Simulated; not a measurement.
Input

```yaml
crystal:
  lattice:
    - [-2.6245359689, 3.0181398208, 1.2841601765]
    - [3.0181398208, -2.6245359689, 1.2841601765]
    - [1.8367367457, 1.8367367457, -0.5632740009]
  atoms:
    - { symbol: Rh, position: [0.0101255877, 0.9898744123, 0.0] }
    - { symbol: Rh, position: [0.7398744123, 0.2601255877, 0.5] }
hamiltonian:
  xc: lda
  pseudopotentials:
    kind: paw_fr
    paw:
      Rh: "pseudopotentials/Rh.paw"
basis:
  ecutwfc: 420
  fft_grid_basis: typed
kpoints:
  mp_grid: { grid: [13, 13, 12], shift: [0, 0, 0] }
magnetization:
  noncollinear: true
  spin_orbit: true
scf:
  occupations: { method: fermi_dirac, width: 0.1 }
output:
  write_density: true
  write_potential: true
  elf: true
  volumetric_format: npy
```

Terminal output

```
Warning: the record states the generating functional pbe (its physics header spells it `PBE`), which answers neither for hamiltonian.xc's functional nor for the lda family's — results may be inconsistent (PPs are generated against a specific XC)
Engine: dft, aarch64-unknown-linux-gnu
Pseudopotentials: kind: paw_fr
Pseudopotential: Rh, paw_fr, valence charge 17, recommended cutoff 420 eV (normal) 
Functional definition: SPW92
  exchange = slater_x
  correlation = pw_c
non-collinear run that drives no moment, with spin-orbit: no starting moment large enough to seed its density (crystal.atoms[].spin), no starting occupations that ask for one, no magnetisation constraint and no magnetic field, so the semilocal B_xc is pinned to zero
Crystal: 2 atoms, lattice volume = 27.869 Å³
Basis set: ecut = 420 eV, 541 PW (Γ)
Bands: 42, of which v1, the nominal top of the filled ones, is band 34 counted from 1 (33 counted from 0)
Symmetry: 4 space group operations + 4 with time reversal
Magnetic group: BNS 15.86 (UNI 93), of the structure as read, at distance tolerance 3.0e-5 Å
k-points: 553 of 2028
Projection manifold: j_resolved (fully-relativistic pseudo-atomic orbitals)
Non-local potential: Rh, projectors of the file, l = 0: 3, l = 1: 4, l = 2: 4, l = 3: 2
PAW form: soft (Blöchl's): semilocal exchange-correlation on the pseudo side does not see the compensation charge
PAW frozen core: Rh, regenerated for the run's functional, and the local potential with it (the file was generated under x = pbe(κ = 0.804, μ = 0.2195149727645171), c = pbe(β = 0.06672455060314922))
PAW one-centre angular grid: Rh, 590 points (default); XC on 64 Gauss nodes
Initial density: superposition of atomic densities (chi_scale 0.1, normalization cell)
Initial wavefunctions: pseudopotential atomic-orbital guess
Functional: x = slater, c = lda
SCF iter   1: F=—  HF=-12561.492055 eV  |F-HF|=—  |Δ(HF+E_count)|=         —  Δρ=1.19e-1  dr2=3.59e0  dr2_m=0.00e0 (ungated)  ethr=3.10e-3  |M|=0.00e0 ∫|m|=0.00e0 μB  |m|>n=0.0e0 m-floor=0.0e0 τ_xc=0.0e0  β_m=0.30  ⟨swp⟩=8.1  Hψ=57246  notcnv=0  defer=22
SCF iter   2: F=—  HF=-12560.790413 eV  |F-HF|=—  |Δ(HF+E_count)|=   7.02e-1  Δρ=7.41e-2  dr2=1.39e0  dr2_m=0.00e0 (ungated)  ethr=3.10e-3  |M|=0.00e0 ∫|m|=0.00e0 μB  |m|>n=0.0e0 m-floor=0.0e0 τ_xc=0.0e0  β_m=0.53  ⟨swp⟩=2.7  Hψ=20702  notcnv=0  defer=202
SCF iter   3: F=—  HF=-12560.352895 eV  |F-HF|=—  |Δ(HF+E_count)|=   4.38e-1  Δρ=1.28e-2  dr2=1.76e-2  dr2_m=0.00e0 (ungated)  ethr=3.10e-3  |M|=0.00e0 ∫|m|=0.00e0 μB  |m|>n=0.0e0 m-floor=0.0e0 τ_xc=0.0e0  β_m=0.70  ⟨swp⟩=2.1  Hψ=18696  notcnv=0  defer=202
SCF iter   4: F=—  HF=-12560.366377 eV  |F-HF|=—  |Δ(HF+E_count)|=   1.35e-2  Δρ=6.10e-3  dr2=2.37e-2  dr2_m=0.00e0 (ungated)  ethr=5.19e-5  |M|=0.00e0 ∫|m|=0.00e0 μB  |m|>n=0.0e0 m-floor=0.0e0 τ_xc=0.0e0  β_m=0.52  ⟨swp⟩=2.0  Hψ=24233  notcnv=0  defer=242
SCF iter   5: F=—  HF=-12560.359966 eV  |F-HF|=—  |Δ(HF+E_count)|=   6.41e-3  Δρ=1.06e-3  dr2=2.15e-4  dr2_m=0.00e0 (ungated)  ethr=5.19e-5  |M|=0.00e0 ∫|m|=0.00e0 μB  |m|>n=0.0e0 m-floor=0.0e0 τ_xc=0.0e0  β_m=0.74  ⟨swp⟩=2.0  Hψ=17999  notcnv=0  defer=242
SCF iter   6: F=—  HF=-12560.359887 eV  |F-HF|=—  |Δ(HF+E_count)|=   7.90e-5  Δρ=2.59e-4  dr2=1.08e-5  dr2_m=0.00e0 (ungated)  ethr=6.32e-7  |M|=0.00e0 ∫|m|=0.00e0 μB  |m|>n=0.0e0 m-floor=0.0e0 τ_xc=0.0e0  β_m=0.82  ⟨swp⟩=2.1  Hψ=20032  notcnv=0  defer=242
SCF iter   7: F=—  HF=-12560.359885 eV  |F-HF|=—  |Δ(HF+E_count)|=   2.19e-6  Δρ=3.08e-5  dr2=1.55e-7  dr2_m=0.00e0 (ungated)  ethr=3.17e-8  |M|=0.00e0 ∫|m|=0.00e0 μB  |m|>n=0.0e0 m-floor=0.0e0 τ_xc=0.0e0  β_m=0.77  ⟨swp⟩=2.0  Hψ=16329  notcnv=0  defer=242
SCF iter   8: F=-12560.359885 eV  HF=-12560.359885 eV  |F-HF|=7.63e-9  |Δ(HF+E_count)|=   5.62e-8  Δρ=8.65e-6  dr2=1.18e-8  dr2_m=0.00e0 (ungated)  ethr=2.94e-10  |M|=0.00e0 ∫|m|=0.00e0 μB  |m|>n=0.0e0 m-floor=0.0e0 τ_xc=0.0e0  ⟨swp⟩=4.3  Hψ=29845  notcnv=0
SCF 1 converged in 8 iterations: F = -12560.359885 eV  dr2 = 1.18e-8
SCF converged after 8 iterations
Magnetization: |M| = 0.0000 μB,  M = (+0.0000, +0.0000, +0.0000) μB
Absolute magnetization: 0.0000 μB (∫|m|)
  site 0: m = (+0.0000, +0.0000, +0.0000) μB, |m| = 0.0000 μB  (R = 1.04 Å)
  site 1: m = (+0.0000, +0.0000, +0.0000) μB, |m| = 0.0000 μB  (R = 1.04 Å)
Free energy (F): -12560.359885 eV
Harris-Foulkes:  -12560.359885 eV  (|F-HF|=7.63e-9)
Internal energy: -12560.274657 eV  (E = F + TS)
E sigma→0 (E₀):  -12560.317271 eV
Entropy (-TS):   -0.085228 eV (-42.614 meV/atom)
Fermi energy:    21.732176 eV
--- Per-component energies (eV) ---
  E_band       = -194.110908
  E_kinetic    = 1148.975985
  E_local      = -3263.391580  (includes V_loc(G=0)·N_el)
  E_nonlocal   = 719.785779
  E_hartree    = 1152.786457
  E_xc         = -441.734315
  E_vxc        = -556.988703  (∫ρ·V_xc dr)
  E_paw        = -6930.538630  (= ΣΔE_a)
  E_vpaw       = -548.073456  (= ΣTr[D̂ρ^β])
  E_aug_tail   = 0.001491  (compensation charges beyond the density's cutoff)
  E_ewald      = -4947.411011
  E_core_change = 1.251166  (= ΣΔE_core)
  E_smearing   = -0.085228  (= −TS)
  E_closure    = -0.000000  (closes the sum)
  Σ components = -12560.359885   (vs F -12560.359885, Δ=0.00e0)
--- Band table (eV; the first three rows and the last of 553) ---
  k-point 0: bands = ["-57.0175", "-57.0175", "-56.8304", "-56.8304", "-27.7145", "-27.7145", "-27.2961", "-27.2961", "-23.9804", "-23.9804", "-23.4712", "-23.4712", "-23.2604", "-23.2604", "-23.2340", "-23.2340", "13.7936", "13.7936", "15.2642", "15.2642", "16.4179", "16.4179", "17.4541", "17.4541", "18.1510", "18.1510", "19.8760", "19.8760", "20.0790", "20.0790", "20.8789", "20.8789", "21.4167", "21.4167", "21.9764", "21.9764", "23.0817", "23.0817", "24.2807", "24.2807", "32.3698", "32.3698"]
  k-point 1: bands = ["-57.0113", "-57.0113", "-56.8306", "-56.8306", "-27.7131", "-27.7131", "-27.3098", "-27.3098", "-23.9762", "-23.9762", "-23.4793", "-23.4793", "-23.2694", "-23.2694", "-23.2606", "-23.2606", "13.9884", "13.9884", "15.4573", "15.4573", "16.4265", "16.4265", "17.4999", "17.4999", "18.1244", "18.1244", "19.9003", "19.9003", "20.0523", "20.0523", "20.6076", "20.6076", "21.6085", "21.6085", "21.9420", "21.9420", "22.1775", "22.1775", "25.4023", "25.4023", "32.3086", "32.3086"]
  k-point 2: bands = ["-56.9940", "-56.9940", "-56.8318", "-56.8318", "-27.7086", "-27.7086", "-27.3491", "-27.3491", "-23.9645", "-23.9645", "-23.4974", "-23.4974", "-23.3468", "-23.3468", "-23.2827", "-23.2827", "14.5371", "14.5371", "15.9786", "15.9786", "16.4520", "16.4520", "17.5897", "17.5897", "18.0868", "18.0868", "19.7544", "19.7544", "20.0629", "20.0629", "20.2178", "20.2178", "21.1415", "21.1415", "21.8724", "21.8724", "21.9702", "21.9702", "27.0829", "27.0829", "32.0624", "32.0624"]
  k-point 552: bands = ["-56.8794", "-56.8794", "-56.8794", "-56.8794", "-27.6267", "-27.6267", "-27.6267", "-27.6267", "-23.8829", "-23.8829", "-23.8829", "-23.8829", "-23.3333", "-23.3333", "-23.3333", "-23.3333", "15.6303", "15.6303", "15.6303", "15.6303", "17.6123", "17.6123", "17.6123", "17.6123", "19.7121", "19.7121", "19.7121", "19.7121", "21.1003", "21.1003", "21.1003", "21.1003", "21.9889", "21.9889", "21.9890", "21.9890", "22.9056", "22.9056", "22.9056", "22.9056", "30.0649", "30.0649"]
```

Time and hardware: the run behind this (2 atoms in its input) took 64 s on 2 threads (processor not recorded). The program was a development build.
